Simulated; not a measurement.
Relaxed free-standing sheet of GeSe2 (a trial structure of the 1H type):

```xyz
3
Lattice="3.4969 0.0000 0.0000 -1.7485 3.0284 0.0000 0.0000 0.0000 32.0000" Properties=species:S:1:pos:R:3 pbc="T T F"
Ge    0.0000    0.0000   16.0000
Se    0.0000    2.0190   17.6795
Se    0.0000    2.0190   14.3205
```

All numbers below come from DFT PBE+D3(BJ), scalar-relativistic, plane waves, PAW. Plane waves to 420 eV, a k mesh through Γ of 12×12×1 on the computed 3-atom cell and Gaussian smearing (0.10 eV); no spin polarisation. No periodic images along c.

Q: Give the band gap on the sampled k points.

A: None (metal).

Q: Give the work function.

A: 5.49 eV.

Q: Give the Bader charges (e).

A: Ge1 0.84, Se2 -0.42, Se3 -0.42.

Cost: 1 run of about 1.9 core-minutes, on Intel Xeon Platinum 8259CL (Skylake/Cascade Lake) (shared hosts).